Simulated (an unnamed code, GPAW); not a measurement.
# Ballistic transport through a Ag chain with a Cl atom bridging one bond, cheap and dear

Aim: T(E), conductance and thermopower of a Ag chain with a Cl atom bridging one bond, and what cheaper settings cost in accuracy.

Method: unnamed-code plane waves; Landauer transmission by layers, zero bias, in the first sound run; inputs show where later runs differ, in GPAW 26.7.0 and the unnamed code.

## Step 1: The structure

The cell holds 13 atoms: 12 Ag and 1 Cl. Cell: a = 9.000 Å, b = 9.000 Å, c = 32.120 Å, α = 90.0°, β = 90.0°, γ = 90.0°. Regions: left lead, 6 atoms (6 Ag); channel, 1 atom (1 Cl); right lead, 6 atoms (6 Ag). Vacuum lies along a and b. The structure is stacked along c, and the current runs across the ab planes.

## Step 2: Plane waves, LDA

A plane-wave run comes first: its basis does not favour the atoms, so it serves as the reference for the orbital bases.

File input.yaml:

```yaml
crystal:
  lattice:
    - [9.0, 0.0, 0.0]
    - [0.0, 9.0, 0.0]
    - [0.0, 0.0, 32.12]
  atoms:
    - { symbol: Ag, position: [0.5, 0.5, 0.0414072229] }
    - { symbol: Ag, position: [0.5, 0.5, 0.1242216687] }
    - { symbol: Ag, position: [0.5, 0.5, 0.2070361146] }
    - { symbol: Ag, position: [0.5, 0.5, 0.2898505604] }
    - { symbol: Ag, position: [0.5, 0.5, 0.3726650062] }
    - { symbol: Ag, position: [0.5, 0.5, 0.4554794521] }
    - { symbol: Cl, position: [0.684194425, 0.5, 0.5] }
    - { symbol: Ag, position: [0.5, 0.5, 0.5445205479] }
    - { symbol: Ag, position: [0.5, 0.5, 0.6273349938] }
    - { symbol: Ag, position: [0.5, 0.5, 0.7101494396] }
    - { symbol: Ag, position: [0.5, 0.5, 0.7929638854] }
    - { symbol: Ag, position: [0.5, 0.5, 0.8757783313] }
    - { symbol: Ag, position: [0.5, 0.5, 0.9585927771] }
kpoints:
  mp_grid: { grid: [1, 1, 3] }
hamiltonian:
  xc: lda
scf:
  occupations: { method: fermi_dirac, width: 0.1 }
output:
  transmission:
    leads: [[0, 1]]
    e_range: [-2, 2]
    de: 0.05
    kmesh: [1, 1]
    reduced_basis: true
  write_potential: true
  write_density: true
  volumetric_format: npy
```

Run with:

```console
$ dft run input.yaml --threads 2 --pin off --max-ram 4096MiB --backend cpu --events-out ev --progress --plain --runs-dir out
```

Numbers of over 12 decimals in the logs are rounded to 6 here.

The program printed:

```text
Engine: dft, aarch64-unknown-linux-gnu
Pseudopotentials: kind: paw
Pseudopotential: Ag, paw, valence charge 19, recommended cutoff 420 eV (normal), Ag.paw
Pseudopotential: Cl, paw, valence charge 7, recommended cutoff 420 eV (normal), Cl.paw
Functional definition: SPW92
  exchange = slater_x
  correlation = pw_c
Crystal: 13 atoms, lattice volume = 2601.720 Å³
Basis set: ecut = 420 eV, 50855 PW (Γ)
Bands: 141, of which v1, the nominal top of the filled ones, is band 118 counted from 1 (117 counted from 0)
Symmetry: 4 space group operations
Space group: Pmm2 (ITA 25), of the structure as read, at distance tolerance 1.4e-4 Å
k-points: 2 of 3
Non-local potential: Ag, projectors of the file, l = 0: 3, l = 1: 2, l = 2: 2, l = 3: 1
Non-local potential: Cl, projectors of the file, l = 0: 2, l = 1: 2, l = 2: 2
PAW form: soft (Blöchl's): semilocal exchange-correlation on the pseudo side does not see the compensation charge
PAW frozen core: Ag, regenerated for the run's functional, and the local potential with it (the file was generated under x = pbe(κ = 0.804, μ = 0.219515), c = pbe(β = 0.066725))
PAW frozen core: Cl, regenerated for the run's functional, and the local potential with it (the file was generated under x = pbe(κ = 0.804, μ = 0.219515), c = pbe(β = 0.066725))
PAW one-centre angular grid: Ag, 590 points (default); XC on 64 Gauss nodes
PAW one-centre angular grid: Cl, 110 points (default); XC on 64 Gauss nodes
Initial density: superposition of atomic densities (neutral atoms: chi_scale 0, normalization atom), corrected by the library's trained network
Initial wavefunctions: pseudopotential atomic-orbital guess
Functional: x = slater, c = lda
SCF iter   1: F=—  HF=-90518.274874 eV  |F-HF|=—  |Δ(HF+E_count)|=         —  Δρ=2.40e-3  dr2=1.66e-1  ethr=1.77e-3  ⟨swp⟩=9.0  Hψ=1291  notcnv=0  defer=9
preconditioner: auto → LDOS  [metal: Δε(μ)=0.089 eV  Ē_g=6.528 eV  σ=0.100 eV  W_gap=0.22  n_scr=270 (ndim 8)  ℏωp=8.6 eV  f_vac=0.783  D(μ)=5.74/eV (n_scr^D=6)  β→1.0]
SCF iter   2: F=—  HF=-90518.341780 eV  |F-HF|=—  |Δ(HF+E_count)|=   6.69e-2  Δρ=3.55e-3  dr2=2.97e-1  ethr=7.06e-5  ⟨swp⟩=2.0  Hψ=590  notcnv=0  defer=18
SCF iter   3: F=—  HF=-90518.256998 eV  |F-HF|=—  |Δ(HF+E_count)|=   8.48e-2  Δρ=6.80e-4  dr2=1.82e-2  ethr=7.06e-5  ⟨swp⟩=2.0  Hψ=515  notcnv=0  defer=18
SCF iter   4: F=—  HF=-90518.254163 eV  |F-HF|=—  |Δ(HF+E_count)|=   2.83e-3  Δρ=2.46e-4  dr2=3.15e-3  ethr=7.74e-6  ⟨swp⟩=2.5  Hψ=463  notcnv=0  defer=18
SCF iter   5: F=—  HF=-90518.253501 eV  |F-HF|=—  |Δ(HF+E_count)|=   6.62e-4  Δρ=5.52e-5  dr2=2.35e-4  ethr=1.34e-6  ⟨swp⟩=2.0  Hψ=402  notcnv=0  defer=18
SCF iter   6: F=—  HF=-90518.253475 eV  |F-HF|=—  |Δ(HF+E_count)|=   2.59e-5  Δρ=1.72e-5  dr2=1.58e-5  ethr=1.00e-7  ⟨swp⟩=2.0  Hψ=392  notcnv=0  defer=18
SCF iter   7: F=—  HF=-90518.254364 eV  |F-HF|=—  |Δ(HF+E_count)|=   8.89e-4  Δρ=5.75e-6  dr2=1.75e-6  ethr=6.74e-9  ⟨swp⟩=2.0  Hψ=404  notcnv=0  defer=18
SCF iter   8: F=—  HF=-90518.254364 eV  |F-HF|=—  |Δ(HF+E_count)|=   5.82e-7  Δρ=2.22e-6  dr2=2.27e-7  ethr=7.44e-10  ⟨swp⟩=2.0  Hψ=404  notcnv=0  defer=18
SCF iter   9: F=-90518.254364 eV  HF=-90518.254365 eV  |F-HF|=7.04e-9  |Δ(HF+E_count)|=   5.21e-8  Δρ=7.08e-7  dr2=2.68e-8  ethr=4.26e-11  ⟨swp⟩=15.0  Hψ=1204  notcnv=0
SCF 1 converged in 9 iterations: F = -90518.254364 eV  dr2 = 2.68e-8
  greatest PAW one-centre occupation: 1.002 electrons in one spin orbital (limit 2), on the Ag atom at site 8 (counted from 0), in its partial waves of l = 0
transmission: 5 of 41 steps passed
transmission: 9 of 41 steps passed
[...]
transmission: 41 of 41 steps passed
WARN: The output density's exchange-correlation potential varies sharply where the density is thin. Do not read a vacuum level from v_tot or v_xc, or from such a field of the output density. On a cell that repeats whose density bears no net charge and no dipole along the vacuum's axis use v_es (v_loc + v_h of the components); under efield.dipole_correction with no amplitude use v_es + v_field, which holds any externa [...]
SCF converged after 9 iterations
the last check of whether an eigenvalue changes by more than its tolerance under the output density was not made (no_room)
Free energy (F): -90518.254364 eV
Harris-Foulkes:  -90518.254365 eV  (|F-HF|=7.04e-9)
Internal energy: -90518.070904 eV  (E = F + TS)
E sigma→0 (E₀):  -90518.162634 eV
Entropy (-TS):   -0.183460 eV (-14.112 meV/atom)
Fermi energy:    -3.597141 eV
--- Per-component energies (eV) ---
  E_band       = -7296.930540
  E_kinetic    = 6502.541432
  E_local      = -83951.145564  (includes V_loc(G=0)·N_el)
  E_nonlocal   = 1094.173808
  E_hartree    = 38479.780646
  E_xc         = -2275.449475
  E_vxc        = -2891.463619  (∫ρ·V_xc dr)
  E_paw        = -45900.174477  (= ΣΔE_a)
  E_vpaw       = -5010.593927  (= ΣTr[D̂ρ^β])
  E_aug_tail   = 0.003251  (compensation charges beyond the density's cutoff)
  E_ewald      = -4476.688707
  E_core_change = 8.888181  (= ΣΔE_core)
  E_smearing   = -0.183460  (= −TS)
  E_closure    = -0.000000  (closes the sum)
  Σ components = -90518.254364   (vs F -90518.254364, Δ=0.00e0)
--- Band table (eV) ---
  k-point 0: bands = [... 114 lower, -4.4415, -4.1846, -3.9854, -3.5399, -3.2555, -2.5357, -2.1565, -1.0786, ... 19 higher]
  k-point 1: bands = [... 114 lower, -4.4157, -4.2315, -3.9153, -3.6363, -3.1432, -2.6850, -1.9483, -1.4494, ... 19 higher]
--- Transmission ---
  basis      : 717 plane waves across, 41 finite elements along
  points     : 1, standing for a mesh of 1 x 1
  energies   : 81 from -2.000000 to 2.000000 eV about the Fermi level, 0.050000 eV apart; the leads are filled to 0.000000 eV, and channels, transmission and decay are at 0.000000 eV
  crystal 0  : Ag1, at the sites [0, 1], period 2.6600 Å, over 31.92 Å; its Hamiltonian steps by up to 21.1 meV
    offset         : up to 0.0000 Å between an atom of the period and one for which it stands
    channels       : 1.000000e0 a spin
    conductance    : none, the energies end too early or step too widely for 300 K: set another output.transmission.e_range or a lower de, or, where they end at an eighth of basis.ecutwfc, a higher one
  junction   : crystal 0 to crystal 0, 0.70 to 30.16 Å
    transmission   : 2.732116e-1 a spin
    conductance    : none, the energies end too early or step too widely for 300 K: set another output.transmission.e_range or a lower de, or, where they end at an eighth of basis.ecutwfc, a higher one
```

It took 30 min on 2 threads of Arm Neoverse V2, shared host; peak memory 3 GiB; 56 min of CPU time.

This run has no spin polarisation although its electron count is odd.

Numbers from this step:

| Quantity | Value |
| --- | --- |
| free energy | -90518.2544 eV |
| smearing term TS | 0.1835 eV |
| symmetry operations | 4 |
| lead level | 0 eV from the Fermi level |
| transmission at the Fermi level (one spin) | 0.2732 |
| open channels of the lead at the Fermi level (one spin) | 1 |
| step of the potential along the lead | 21.1 meV |
| offset of the lead | 0 Å |

One spin. Table of transmission, zone mean by energy, zero at the Fermi level:

```
energy (eV)  transmission, zone mean
     -2.000                     1.60
     -1.800                    0.585
     -1.650                    0.969
     -1.600                        0
     -1.400                        0
     -1.200                        0
     -1.000                   0.0401
     -0.800                    0.108
     -0.600                    0.151
     -0.400                    0.210
     -0.200                    0.265
      0.000                    0.273
      0.200                    0.247
      0.400                    0.222
      0.600                    0.215
      0.800                    0.227
      1.000                    0.257
      1.200                    0.304
      1.400                    0.368
      1.600                    0.446
      1.800                    0.539
      2.000                    0.643
```

One spin. Table of open channels, zone mean by energy, zero at the Fermi level:

```
energy (eV)  open channels, zone mean
      -2.00                         3
      -1.85                         3
      -1.70                         1
      -1.60                         0
      -1.45                         0
      -1.30                         0
      -1.15                         0
      -1.05                         1
      -0.90                         1
      -0.75                         1
      -0.60                         1
      -0.50                         1
      -0.35                         1
      -0.20                         1
      -0.05                         1
       0.00                         1
       0.05                         1
       0.20                         1
       0.35                         1
       0.50                         1
       0.60                         1
       0.75                         1
       0.90                         1
       1.05                         1
       1.15                         1
       1.30                         1
       1.45                         1
       1.60                         1
       1.70                         1
       1.85                         1
       2.00                         1
```

Crystal 0, spin -, k parallel (0, 0); distinct values, listed up to 1.5 1/Å. The Im kz of the slowest decaying states by energy, zero at the Fermi level:

```
energy (eV)  decay 1 (Å⁻¹)  decay 2 (Å⁻¹)  decay 3 (Å⁻¹)  decay 4 (Å⁻¹)
      -2.00          0.602          0.682           1.38           1.38
      -1.85          0.550          0.776          0.776           1.37
      -1.70          0.168          0.493          0.848          0.848
      -1.50          0.179          0.265          0.405          0.925
      -1.35          0.262          0.313          0.325          0.972
      -1.20          0.219          0.324          0.350           1.01
      -1.05          0.377          0.381           1.05           1.05
      -0.90          0.406          0.423           1.08           1.08
      -0.70          0.433          0.477           1.12           1.12
      -0.55          0.450          0.514           1.14           1.14
      -0.40          0.463          0.548           1.17           1.17
      -0.25          0.475          0.579           1.19           1.19
      -0.10          0.484          0.607           1.18           1.21
       0.00          0.488          0.625           1.17           1.20
       0.10          0.492          0.642           1.16           1.19
       0.25          0.497          0.666           1.14           1.18
       0.40          0.499          0.688           1.12           1.17
       0.55          0.500          0.709           1.11           1.15
       0.70          0.499          0.728           1.09           1.14
       0.90          0.496          0.751           1.06           1.12
       1.05          0.491          0.767           1.04           1.11
       1.20          0.485          0.782           1.02           1.10
       1.35          0.476          0.796           1.00           1.08
       1.50          0.466          0.810          0.982           1.07
       1.70           0.45          0.826          0.953           1.05
       1.85          0.435          0.837          0.932           1.04
       2.00          0.418          0.848          0.909           1.03
```

Crystal 0, spin -, k parallel (0, 0). Table of Re kz of states that move upwards by energy, zero at the Fermi level:

```
energy (eV)  channel 1 (Å⁻¹)  channel 2 (Å⁻¹)  channel 3 (Å⁻¹)
      -2.00           -0.218           -0.218            0.886
      -1.90           -0.143           -0.143            0.929
      -1.80            0.982                -                -
      -1.70             1.06                -                -
      -1.55                -                -                -
      -1.45                -                -                -
      -1.35                -                -                -
      -1.25                -                -                -
      -1.15                -                -                -
      -1.05           0.0907                -                -
      -0.90            0.250                -                -
      -0.80            0.313                -                -
      -0.70            0.364                -                -
      -0.60            0.408                -                -
      -0.50            0.446                -                -
      -0.40            0.481                -                -
      -0.25            0.527                -                -
      -0.15            0.554                -                -
      -0.05            0.580                -                -
       0.00            0.592                -                -
       0.05            0.604                -                -
       0.15            0.627                -                -
       0.25            0.648                -                -
       0.40            0.678                -                -
       0.50            0.697                -                -
       0.60            0.715                -                -
       0.70            0.732                -                -
       0.80            0.749                -                -
       0.90            0.765                -                -
       1.05            0.788                -                -
       1.15            0.803                -                -
       1.25            0.818                -                -
       1.35            0.832                -                -
       1.45            0.846                -                -
       1.55            0.859                -                -
       1.70            0.879                -                -
       1.80            0.892                -                -
       1.90            0.905                -                -
       2.00            0.917                -                -
```

The electrostatic potential energy of an electron (with the applied field's), less the Fermi level, planar mean oscillates, so the rows of the table below give means over windows of 2.68 Å about each position, cut where the curve ends. Its maxima inside the range that stand out by 2 % of the span (Å: eV): 2.7: 5.24, 5.4: 5.24, 8.0: 5.22, 10.7: 5.20, 13.2: 5.10, 15.3: 3.95, 16.8: 3.95, 18.9: 5.10, 21.4: 5.20, 24.1: 5.22, 26.8: 5.24, 29.4: 5.24. Its minima: 1.3: 3.93, 4.0: 3.92, 6.7: 3.93, 9.4: 3.88, 12.0: 3.91, 14.7: 3.60, 16.1: 3.55, 17.4: 3.60, 20.1: 3.91, 22.8: 3.88, 25.4: 3.93, 28.1: 3.92, 30.8: 3.93.

Table of electrostatic potential energy of an electron (with the applied field's), less the Fermi level, planar mean by z; means over each step:

```
z (Å)  electrostatic potential energy of an electron (with the applied field's), less the Fermi level, planar mean (eV)
 1.34                                                                                                              4.62
 4.02                                                                                                              4.61
 6.70                                                                                                              4.62
 9.38                                                                                                              4.58
12.06                                                                                                              4.56
14.74                                                                                                              4.01
17.42                                                                                                              4.03
20.10                                                                                                              4.57
22.78                                                                                                              4.58
25.46                                                                                                              4.62
28.14                                                                                                              4.61
30.82                                                                                                              4.57
```

The valence density, planar mean oscillates, so the rows of the table below give means over windows of 2.68 Å about each position, cut where the curve ends. Its maxima inside the range that stand out by 2 % of the span (Å: e/Å³): 1.3: 0.235, 4.0: 0.234, 6.7: 0.234, 9.4: 0.232, 11.9: 0.231, 14.6: 0.234, 17.5: 0.234, 20.2: 0.231, 22.8: 0.232, 25.4: 0.234, 28.1: 0.234, 30.8: 0.235. Its minima: 2.7: 0.0114, 5.4: 0.0113, 8.0: 0.0115, 10.7: 0.0115, 13.4: 0.0118, 16.7: 0.0640, 18.7: 0.0118, 21.4: 0.0115, 24.1: 0.0115, 26.8: 0.0113, 29.4: 0.0114.

The valence density, planar mean by z; means over each step:

```
z (Å)  valence density, planar mean (e/Å³)
 1.34                               0.0876
 4.02                               0.0876
 6.70                               0.0877
 9.38                               0.0875
12.06                               0.0880
14.74                                0.103
17.42                                0.103
20.10                               0.0880
22.78                               0.0875
25.46                               0.0877
28.14                               0.0876
30.82                               0.0934
```

T at the Fermi level is 0.273 of 1 open channels a spin.

(Part 1 of 3 ends here.)

[Logs are printed without paths, hosts, clocks, repeated set-up lines and the standing remarks that a program may print on its own settings, such as how far it seeks lower states.]

[Hosts, paths, dates, database ids (printed as entryN), source tags and the programs' standing remarks are cut or masked in the printed files.]
